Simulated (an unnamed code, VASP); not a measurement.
**Cross-check of Al27BN27 (start site: B_i (void)) between VASP and the unnamed code**

Aim: how closely do two programs agree when they are given the same cell, functional and k mesh? Of the first pair: The structure shown is the start of the unnamed-code relaxation below; VASP solves that cell, so the two are compared at the walk's first step.

Main program and level: unnamed code; plane waves, with VASP 6.6.1 beside it; r2SCAN.

### 1. Set-up

The cell holds 55 atoms: 27 Al, 27 N and 1 B. Cell: a = 9.269 Å, b = 9.269 Å, c = 9.269 Å, α = 60.0°, β = 60.0°, γ = 60.0°. It derives from AlN (AlN (F-43m)). Nearest the centre at fractional (0.167, 0.833, 0.833): B55 at 0.05 Å, N34 at 1.87 Å, N36 at 1.88 Å, N45 at 1.90 Å, N30 at 1.92 Å, Al1 at 2.14 Å, Al12 at 2.14 Å, Al16 at 2.18 Å. The cell carries charge +2.

Coordinates:

```cif
data_structure
_symmetry_space_group_name_H-M 'P 1'
_symmetry_Int_Tables_number 1
_cell_length_a 9.2690
_cell_length_b 9.2690
_cell_length_c 9.2690
_cell_angle_alpha 60.000
_cell_angle_beta 60.000
_cell_angle_gamma 60.000
_cell_volume 563.10
loop_
_atom_site_label
_atom_site_type_symbol
_atom_site_fract_x
_atom_site_fract_y
_atom_site_fract_z
_atom_site_occupancy
Al1 Al 0.00553 0.99611 0.99681 1
Al2 Al 0.99891 0.99436 0.33784 1
Al3 Al 0.99693 0.00624 0.66353 1
Al4 Al 0.99950 0.32742 0.00431 1
Al5 Al 0.99874 0.33226 0.32937 1
Al6 Al 0.99784 0.33599 0.66160 1
Al7 Al 0.00126 0.66016 0.00313 1
Al8 Al 0.99613 0.67265 0.33388 1
Al9 Al 0.99955 0.66339 0.67302 1
Al10 Al 0.33330 0.99516 0.00582 1
Al11 Al 0.32972 0.00097 0.33917 1
Al12 Al 0.33256 0.99448 0.67173 1
Al13 Al 0.33726 0.32771 0.99865 1
Al14 Al 0.33727 0.33565 0.32723 1
Al15 Al 0.33797 0.33601 0.66183 1
Al16 Al 0.32874 0.66373 0.00349 1
Al17 Al 0.33579 0.66191 0.33815 1
Al18 Al 0.33788 0.66841 0.66082 1
Al19 Al 0.66469 0.00554 0.00115 1
Al20 Al 0.66214 0.99967 0.33216 1
Al21 Al 0.66105 0.00414 0.66946 1
Al22 Al 0.66576 0.32895 0.99917 1
Al23 Al 0.67002 0.32864 0.33053 1
Al24 Al 0.66648 0.33150 0.67281 1
Al25 Al 0.66565 0.66085 0.00334 1
Al26 Al 0.66264 0.67043 0.32973 1
Al27 Al 0.67255 0.66399 0.66744 1
N28 N 0.07771 0.08273 0.08830 1
N29 N 0.08854 0.08134 0.41175 1
N30 N 0.08056 0.08641 0.74532 1
N31 N 0.07992 0.41254 0.08637 1
N32 N 0.08859 0.41211 0.41413 1
N33 N 0.08663 0.41627 0.75318 1
N34 N 0.08161 0.75648 0.07997 1
N35 N 0.08211 0.74575 0.41596 1
N36 N 0.08666 0.74470 0.75391 1
N37 N 0.42287 0.08219 0.07913 1
N38 N 0.41912 0.08105 0.41174 1
N39 N 0.41690 0.08534 0.74380 1
N40 N 0.42175 0.41162 0.08517 1
N41 N 0.42242 0.41224 0.41448 1
N42 N 0.42032 0.41384 0.74531 1
N43 N 0.42091 0.74717 0.07868 1
N44 N 0.41700 0.75584 0.41201 1
N45 N 0.41798 0.74870 0.74476 1
N46 N 0.74589 0.08361 0.08113 1
N47 N 0.75335 0.08576 0.41728 1
N48 N 0.75216 0.08162 0.74475 1
N49 N 0.74653 0.42267 0.08021 1
N50 N 0.75465 0.41081 0.41816 1
N51 N 0.75569 0.41300 0.75126 1
N52 N 0.75045 0.74974 0.07786 1
N53 N 0.74681 0.74618 0.42228 1
N54 N 0.74598 0.75594 0.75061 1
B55 B 0.16875 0.82673 0.83541 1
```

### 2. The unnamed code: relaxation, r2SCAN

The unnamed code runs on its PAW soft_1 files.

The two programs are compared at the cell with which this relaxation starts, whose forces are those of its first step.

Contents of input.yaml:

```yaml
crystal:
  lattice:
    - [0.0, 2.18472995, 2.18472995]
    - [2.18472995, 0.0, 2.18472995]
    - [2.18472995, 2.18472995, 0.0]
  atoms:
    - { symbol: Al, position: [0.0, 0.0, 0.0] }
    - { symbol: "N", position: [0.25, 0.25, 0.25] }
  supercell: [3, 3, 3]
  defects:
    - { interstitial: { symbol: B, position: [0.166667, 0.833333, 0.833333] } }
total_charge: 2
basis:
  ecutwfc: 500
  xc_grid: 2
hamiltonian:
  xc: r2scan
  pseudopotentials: { kind: paw, paw: { folder: soft_1 } }
kpoints:
  mp_grid: { grid: [1, 1, 1], shift: [0.25, 0.25, 0.25] }
magnetization:
  spin_polarized: true
  initial_magnetization: 1
  spin_locking: { lock_magnetization: hard }
scf:
  occupations: { method: fixed }
  max_iter: 60
output:
  forces: true
  charged_corrections: { epsilon: 4.64, static_epsilon: 8.51 }
relax:
  f_tol: 0.02
  max_steps: 80
  random_displacement: { amplitude: 0.05, seed: 1117 }
checkpoint:
  write: "../qp2_M1.relax.run"
  compress: false
  write_wavefunctions: true
  write_every: 100000
```

Command:

```bash
$ dft run input.yaml --threads 4 --pin off --max-ram 7536MiB --backend cpu --events-out ev --progress --plain --runs-dir out
```

Numbers of over 12 decimals in the logs are rounded to 6 here.

The program printed:

```text
Warning: This run holds its total moment fixed (magnetization.spin_locking.lock_magnetization: hard) and mixes its density by anderson or broyden (scf.mixing.algorithm, typed or taken by auto). Slabs with a fixed moment have converged under broyden above another state at the same moment, at the default mixing steps and at smaller ones, and under scf.lower_state_search: standard, light or off a state that such a mixer [...]
Engine: dft, aarch64-unknown-linux-gnu
Pseudopotentials: kind: paw
Pseudopotential: Al, paw, valence charge 3, recommended cutoff 500 eV (meta_gga), soft_1/Al.paw
Pseudopotential: N, paw, valence charge 5, recommended cutoff 500 eV (meta_gga), soft_1/N.paw
Pseudopotential: B, paw, valence charge 3, recommended cutoff 500 eV (meta_gga), soft_1/B.paw
Functional definition: r2SCAN
  parameter k0 = 0.174
  parameter k1 = 0.065
  parameter a1 = 4.9479
  exchange = r2scan_x(k0 = k0, k1 = k1, a1 = a1)
  correlation = r2scan_c
Crystal: 55 atoms, lattice volume = 563.102 Å³
Basis set: ecut = 500 eV, 14331 PW (Γ), exchange–correlation on 144×144×144 points (8 copies of the dense FFT grid, shifted against one another)
Bands: 164, of which v1, the nominal top of the filled ones, is band 109 counted from 1 (108 counted from 0)
Symmetry: 1 space group operations
k-points: 1
Non-local potential: Al, projectors of the file, l = 0: 2, l = 1: 2, l = 2: 1
Non-local potential: N, projectors of the file, l = 0: 2, l = 1: 2, l = 2: 1
Non-local potential: B, projectors of the file, l = 0: 2, l = 1: 2, l = 2: 1
PAW form: soft (Blöchl's): semilocal exchange-correlation on the pseudo side does not see the compensation charge
PAW frozen core: Al, regenerated for the run's functional (the file was generated under x = pbe(κ = 0.804, μ = 0.219515), c = pbe(β = 0.066725))
PAW frozen core: N, regenerated for the run's functional (the file was generated under x = pbe(κ = 0.804, μ = 0.219515), c = pbe(β = 0.066725))
PAW frozen core: B, regenerated for the run's functional (the file was generated under x = pbe(κ = 0.804, μ = 0.219515), c = pbe(β = 0.066725))
PAW one-centre angular grid: Al, 302 points (default); XC on 160 Gauss nodes
PAW one-centre angular grid: N, 302 points (default); XC on 160 Gauss nodes
PAW one-centre angular grid: B, 302 points (default); XC on 223 of its mesh's 2233 points in the sphere
Initial density: superposition of atomic densities (chi_scale 0.1, normalization cell, long waves kept (reshape's long-wave potential 0.04 eV rms))
Starting moments: Σ|m| = 1 μB on 55 of 55 sites
Initial wavefunctions: pseudopotential atomic-orbital guess
Functional: x = r2scan, c = r2scan; τ floored in thin density (d = 2e-4 eV/Å³)
SCF iter   1: F=—  HF=-25264.629069 eV  |F-HF|=—  |Δ(HF+E_count)|=         —  Δρ=7.28e-2 (↑7.24e-2 ↓7.28e-2)  dr2=1.48e2  dr2_τ=3.93e0  dr2_m=1.47e-1  M=1.000 μB ∫|m|=1.008 μB  β_m=1.20  ethr=3.10e-3  ⟨swp⟩=4.0  Hψ=1078  notcnv=0  defer=104
preconditioner: auto → Resta (q_TF=auto, 2.327 Å⁻¹)  ε∞=3.3  [insulator: Δε(μ)=0.910 eV  Ē_g=15.276 eV  n_scr=112 (ndim 8)  ℏωp=23.1 eV  f_vac=0.000  ε∞_Penn≈3.3]
spin=Collinear: Resta preconditioning applied to the charge; magnetization (m = ρ↑ − ρ↓) channel mixes plain (no charge-response kernel on spin).
SCF iter   2: F=—  HF=-25234.608646 eV  |F-HF|=—  |Δ(HF+E_count)|=    3.00e1  Δρ=3.69e-2 (↑3.69e-2 ↓3.66e-2)  dr2=3.90e1  dr2_τ=3.34e-1  dr2_m=1.04e-2  M=1.000 μB ∫|m|=1.128 μB  β_m=1.20  ethr=3.10e-3  ⟨swp⟩=3.0  Hψ=576  notcnv=0  defer=106  κ⁻¹=1.0e0(r=1)
SCF iter   3: F=—  HF=-25229.585055 eV  |F-HF|=—  |Δ(HF+E_count)|=    5.02e0  Δρ=1.84e-2 (↑1.83e-2 ↓1.84e-2)  dr2=4.92e0  dr2_τ=4.90e-2  dr2_m=1.82e-3  M=1.000 μB ∫|m|=1.173 μB  β_m=1.20  ethr=3.10e-3  ⟨swp⟩=2.5  Hψ=568  notcnv=0  defer=106  κ⁻¹=5.8e-2(r=2)
SCF iter   4: F=—  HF=-25230.038420 eV  |F-HF|=—  |Δ(HF+E_count)|=   4.53e-1  Δρ=1.22e-2 (↑1.21e-2 ↓1.22e-2)  dr2=1.76e0  dr2_τ=2.39e-2  dr2_m=5.14e-4  M=1.000 μB ∫|m|=1.162 μB  β_m=1.20  ethr=2.27e-3  ⟨swp⟩=2.0  Hψ=349  notcnv=0  defer=106  κ⁻¹=6.2e-3(r=3)
SCF iter   5: F=—  HF=-25230.179796 eV  |F-HF|=—  |Δ(HF+E_count)|=   1.41e-1  Δρ=1.64e-3 (↑1.58e-3 ↓1.64e-3)  dr2=4.31e-2  dr2_τ=7.87e-4  dr2_m=7.70e-4  M=1.000 μB ∫|m|=1.140 μB  β_m=1.20  ethr=8.13e-4  ⟨swp⟩=2.0  Hψ=396  notcnv=0  defer=106  κ⁻¹=1.1e-4(r=4)
[...]
atom  49  Al     0.00698275    -0.00240395     0.00151343
  atom  50  N     -0.00264823     0.00253882    -0.00558737
  atom  51  Al     0.00307901    -0.00410248     0.00103720
  atom  52  N     -0.00281891     0.00045064    -0.00124892
  atom  53  Al     0.00115266     0.00187702     0.00484847
  atom  54  N     -0.00395859     0.00364807    -0.00161340
  atom  55  B     -0.01083252    -0.00409618    -0.00943047
  max |Σ_I F_I| component: 2.26e-2 eV/Å
--- Charged-cell corrections in eV (Makov–Payne, q = +2.000 e, ε = 8.510) ---
  F (periodic)     = -25235.505875  (uncorrected; the corrections below are reported, never added to it)
  E_corr1          = +1.183667  (monopole, q²α_M/2εL)
  F Makov-Payne    = -25234.322208  (F + E_corr1; no measured alignment; for a localised charge, not one spread in a band: unchecked)
  no potential alignment in this run, which stands beside a crystal: run the host's input off dft write-host-input, and read the two finished runs by dft place-levels (neither reads a slab, a wire or a sheet, whose cell leaves a vacuum)
--- Band table (eV) ---
  k-point 0 ↑: bands = [... 105 lower, 6.6237, 6.8342, 6.8814, 9.7165, 11.6878, 11.7556, 11.8395, 12.1305, ... 51 higher]
  k-point 0 ↓: bands = [... 105 lower, 6.6285, 6.8420, 6.8859, 11.3133, 11.7864, 11.8151, 11.8975, 12.2763, ... 51 higher]
--- Relaxed structure (11 steps of the walk, 10 accepted, 0 SCFs on fresh bases) ---
  F+E_penalty+E_count = -25235.50587461 eV   max|allowed force component| = 1.288e-2 eV/Å
  atoms:
    - { symbol: Al, position: [-0.00371992, 0.013115, -0.0062331] }
    - { symbol: N, position: [0.084502, 0.082234, 0.082239] }
    - { symbol: Al, position: [-0.0012738, 0.0028476, 0.331584] }
    - { symbol: N, position: [0.084186, 0.082296, 0.416546] }
    - { symbol: Al, position: [-0.00395276, 0.013496, 0.661709] }
    - { symbol: N, position: [0.079731, 0.095230, 0.745367] }
    - { symbol: Al, position: [-0.00043922, 0.330589, -0.000207969] }
    - { symbol: N, position: [0.082284, 0.409389, 0.086793] }
    - { symbol: Al, position: [-0.000683054, 0.330749, 0.334663] }
    - { symbol: N, position: [0.083384, 0.421770, 0.411153] }
    - { symbol: Al, position: [-0.0034623, 0.343386, 0.662122] }
    - { symbol: N, position: [0.083391, 0.421769, 0.749059] }
    - { symbol: Al, position: [-0.014770, 0.649039, 0.014696] }
    - { symbol: N, position: [0.094163, 0.757378, 0.053697] }
    - { symbol: Al, position: [-0.000925693, 0.667824, 0.332950] }
    - { symbol: N, position: [0.083865, 0.751804, 0.414728] }
    - { symbol: Al, position: [-0.00155563, 0.667532, 0.664074] }
    - { symbol: N, position: [0.094684, 0.758648, 0.760364] }
    - { symbol: Al, position: [0.333639, 0.00134348, -0.000675061] }
    - { symbol: N, position: [0.416572, 0.084755, 0.082284] }
    - { symbol: Al, position: [0.333532, 0.00134358, 0.330797] }
    - { symbol: N, position: [0.416920, 0.082014, 0.416851] }
    - { symbol: Al, position: [0.328145, 0.013099, 0.661931] }
    - { symbol: N, position: [0.416541, 0.082225, 0.750214] }
    - { symbol: Al, position: [0.332413, 0.336095, -0.00190405] }
    - { symbol: N, position: [0.421522, 0.408599, 0.087166] }
    - { symbol: Al, position: [0.334217, 0.330429, 0.334924] }
    - { symbol: N, position: [0.416279, 0.416674, 0.416381] }
    - { symbol: Al, position: [0.334142, 0.330573, 0.665233] }
    - { symbol: N, position: [0.421142, 0.409342, 0.747995] }
    - { symbol: Al, position: [0.350331, 0.648287, 0.015941] }
    - { symbol: N, position: [0.418963, 0.750121, 0.084621] }
    - { symbol: Al, position: [0.334439, 0.664849, 0.332852] }
    - { symbol: N, position: [0.418533, 0.750315, 0.412280] }
    - { symbol: Al, position: [0.349084, 0.648979, 0.650890] }
    - { symbol: N, position: [0.388041, 0.757370, 0.759821] }
    - { symbol: Al, position: [0.665094, 0.00135196, -0.000775609] }
    - { symbol: N, position: [0.751180, 0.082005, 0.082605] }
    - { symbol: Al, position: [0.666066, 0.00262231, 0.331739] }
    - { symbol: N, position: [0.750034, 0.084166, 0.415756] }
    - { symbol: Al, position: [0.665904, 0.00283849, 0.664423] }
    - { symbol: N, position: [0.750877, 0.082274, 0.749884] }
    - { symbol: Al, position: [0.669306, 0.330417, -0.000144637] }
    - { symbol: N, position: [0.750683, 0.416676, 0.081982] }
    - { symbol: Al, position: [0.666698, 0.333188, 0.332379] }
    - { symbol: N, position: [0.750392, 0.416899, 0.416085] }
    - { symbol: Al, position: [0.669041, 0.330722, 0.664988] }
    - { symbol: N, position: [0.745545, 0.421741, 0.749042] }
    - { symbol: Al, position: [0.667211, 0.664841, 8.9587063252905e-5] }
    - { symbol: N, position: [0.746603, 0.750304, 0.084214] }
    - { symbol: Al, position: [0.666984, 0.665100, 0.332640] }
    - { symbol: N, position: [0.749452, 0.751726, 0.415101] }
    - { symbol: Al, position: [0.667407, 0.667784, 0.664684] }
    - { symbol: N, position: [0.749081, 0.751801, 0.749536] }
    - { symbol: B, position: [0.196321, 0.746759, 0.861968] }
```

It took 3.6 min on 4 threads of Arm Neoverse V1, shared host; peak memory 1.8 GiB.

The column dr2 measures how far the density is from self-consistency, as an energy; F and HF (Harris–Foulkes) agree once it is small.

### 3. VASP: single point, r2SCAN, start cell, pair 1

The same cell, functional and mesh now go to VASP, with its own data sets.

Lines of VASP's logs that name or quote its potential files are left out.

Contents of INCAR:

```
SYSTEM = Al27BN27
PREC = Accurate
ENCUT = 580
EDIFF = 1E-06
NELM = 200
ISMEAR = 0
SIGMA = 0.01
LREAL = Auto
ALGO = Normal
METAGGA = R2SCAN
LASPH = .TRUE.
NELECT = 217
NBANDS = 152
ISPIN = 2
MAGMOM = 0.01 0 0.01 0 0 0 0 0 0 0 0 0.01 0 0 0 0 0 0 0 0 0 0 0 0 0 0 0 0 0 0 0.01 0 0 0.03 -0 0.03 -0 0 0 0.01 0 0.01 0 0 0.03 0 0 0 0 0 0 0 0 -0 0.17
LORBIT = 11
LWAVE = .FALSE.
LCHARG = .FALSE.
ISIF = 2
ISYM = 0
NUPDOWN = 1
GGA_COMPAT = .FALSE.
LMIXTAU = .TRUE.
NCORE = 2
```

Contents of POSCAR:

```
Al27BN27
1.0
    0.0000000000      6.5541898631      6.5541898631
    6.5541898631      0.0000000000      6.5541898631
    6.5541898631      6.5541898631      0.0000000000
Al N B
27 27 1
Direct
    0.0055275329      0.9961147754      0.9968123444
    0.9989102391      0.9943644446      0.3378438138
    0.9969291399      0.0062373842      0.6635263993
    0.9994992516      0.3274201762      0.0043054902
    0.9987418735      0.3322554039      0.3293670225
    0.9978430591      0.3359884358      0.6616024391
    0.0012559905      0.6601603082      0.0031268548
    0.9961286596      0.6726510205      0.3338839041
    0.9995472362      0.6633865651      0.6730200974
    0.3332987823      0.9951633229      0.0058221536
    0.3297241223      0.0009657181      0.3391686153
    0.3325570430      0.9944818504      0.6717289386
    0.3372644898      0.3277064816      0.9986517785
    0.3372718133      0.3356510180      0.3272266359
    0.3379690009      0.3360137631      0.6618338941
    0.3287391798      0.6637332898      0.0034854041
    0.3357945903      0.6619119358      0.3381475890
    0.3378840934      0.6684135784      0.6608153853
    0.6646917607      0.0055410357      0.0011525452
    0.6621427805      0.9996728047      0.3321631728
    0.6610521804      0.0041427698      0.6694555073
    0.6657632127      0.3289476724      0.9991688523
    0.6700190400      0.3286422952      0.3305343674
    0.6664786329      0.3314999329      0.6728133594
    0.6656493161      0.6608519269      0.0033387803
    0.6626427660      0.6704283202      0.3297348025
    0.6725477278      0.6639942679      0.6674415285
    0.0777144103      0.0827316589      0.0883030568
    0.0885419880      0.0813427763      0.4117465402
    0.0805561802      0.0864080095      0.7453242280
    0.0799204037      0.4125389341      0.0863687979
    0.0885931766      0.4121094378      0.4141339443
    0.0866322172      0.4162740258      0.7531803477
    0.0816075688      0.7564792299      0.0799713635
    0.0821108346      0.7457524274      0.4159592653
    0.0866640289      0.7447049295      0.7539092707
    0.4228698066      0.0821904783      0.0791286201
    0.4191245688      0.0810481556      0.4117367755
    0.4168967572      0.0853357183      0.7438023008
    0.4217471660      0.4116186831      0.0851749814
    0.4224217726      0.4122415671      0.4144836443
    0.4203189956      0.4138413071      0.7453126324
    0.4209077792      0.7471700702      0.0786776872
    0.4170038643      0.7558371978      0.4120064503
    0.4179814832      0.7487045848      0.7447562707
    0.7458897441      0.0836092654      0.0811349703
    0.7533471113      0.0857587302      0.4172768957
    0.7521574905      0.0816195458      0.7447529141
    0.7465276567      0.4226710025      0.0802122018
    0.7546488740      0.4108114132      0.4181564857
    0.7556897349      0.4129997843      0.7512615751
    0.7504458374      0.7497369778      0.0778608052
    0.7468114446      0.7461799402      0.4222778189
    0.7459824329      0.7559397276      0.7506087866
    0.1687507569      0.8267316958      0.8354076727
```

Contents of KPOINTS:

```
Points of the shifted mesh
1
Reciprocal
 0.2500000000  0.2500000000  0.2500000000 1
```

The projector-augmented-wave data sets are Al, N and B (PBE family, release 64).

Command:

```bash
$ mpirun -np 8 vasp_std
```

The program printed:

```text
[banner, memory and clock lines left out]
running    8 mpi-ranks, on    1 nodes
[...]
|                                                                             |
|               ----> ADVICE to this user running VASP <----                  |
|                                                                             |
|     You enforced a specific xc type in the INCAR file but a different       |
|     [... a line on the potential file left out ...]
|     I HOPE YOU KNOW WHAT YOU ARE DOING!                                     |
|                                                                             |

 LDA part: xc-table for (None), standard interpolation
 POSCAR, INCAR and KPOINTS ok, starting setup
[...]
entering main loop
       N       E                     dE             d eps       ncg     rms          rms(c)
DAV:   1     0.826486065815E+03    0.82649E+03   -0.11073E+05   608   0.145E+03
DAV:   2    -0.537328239769E+03   -0.13638E+04   -0.12927E+04   760   0.292E+02
DAV:   3    -0.642904045379E+03   -0.10558E+03   -0.10457E+03   736   0.872E+01
DAV:   4    -0.644481435185E+03   -0.15774E+01   -0.15731E+01   712   0.112E+01
DAV:   5    -0.644512090514E+03   -0.30655E-01   -0.30637E-01   768   0.144E+00BRMIX: very serious problems
 the old and the new charge density differ
 old charge density:   219.00000 new  217.00000
    0.459E+01
DAV:   6    -0.545316876686E+03    0.99195E+02   -0.21012E+02   720   0.323E+01    0.204E+01
DAV:   7    -0.525143947414E+03    0.20173E+02   -0.12704E+01   672   0.108E+01    0.119E+01
DAV:   8    -0.546015367109E+03   -0.20871E+02   -0.17205E+01   704   0.116E+01    0.721E+00
DAV:   9    -0.525055287866E+03    0.20960E+02   -0.10172E+01   648   0.989E+00    0.143E+00
[...]
DAV:  19    -0.528925548308E+03   -0.18641E-04   -0.74719E-06   664   0.104E-02    0.370E-03
DAV:  20    -0.528925550302E+03   -0.19940E-05   -0.65178E-07   408   0.309E-03    0.201E-03
DAV:  21    -0.528925550379E+03   -0.76241E-07   -0.53246E-07   400   0.273E-03
   1 F= -.52892555E+03 E0= -.52892555E+03  d E =-.647207E-29  mag=     1.0000
```

From OUTCAR (step 3):

```text
  FREE ENERGIE OF THE ION-ELECTRON SYSTEM (eV)
  ---------------------------------------------------
  free  energy   TOTEN  =      -528.9255503785 eV

  energy  without entropy=     -528.9255503785  energy(sigma->0) =     -528.92555038

 magnetization (x)
# of ion       s       p       d       tot
------------------------------------------
    1       -0.002  -0.002   0.000  -0.004
    2       -0.000  -0.000   0.000  -0.000
    3       -0.001  -0.001   0.000  -0.002
    4       -0.000  -0.000   0.000  -0.000
    5        0.000  -0.000   0.000  -0.000
    6        0.018   0.020   0.000   0.038
    7       -0.000   0.000   0.000  -0.000
    8        0.012   0.012   0.000   0.024
    9        0.002   0.001   0.000   0.002
   10       -0.000   0.000   0.000  -0.000
   11        0.000   0.000   0.000   0.000
   12       -0.002  -0.002   0.000  -0.004
   13        0.000   0.000   0.000   0.000
[...]
--------------------------------------------------
tot          0.312   0.379   0.000   0.691
```

The run ends at a pressure of -2.74 GPa, with forces up to 5.0 eV/Å.

[end of part 1 of 2]

[Lines on the potential files, build, host, timing and source positions are cut from VASP's logs without a mark.]

[Logs are printed without paths, hosts, clocks, repeated set-up lines and the standing remarks that a program may print on its own settings, such as how far it seeks lower states.]

[Hosts, paths, dates, database ids (printed as entryN), source tags and the programs' standing remarks are cut or masked in the printed files.]

[VASP runs that did not converge can be left out without a line of their own.]
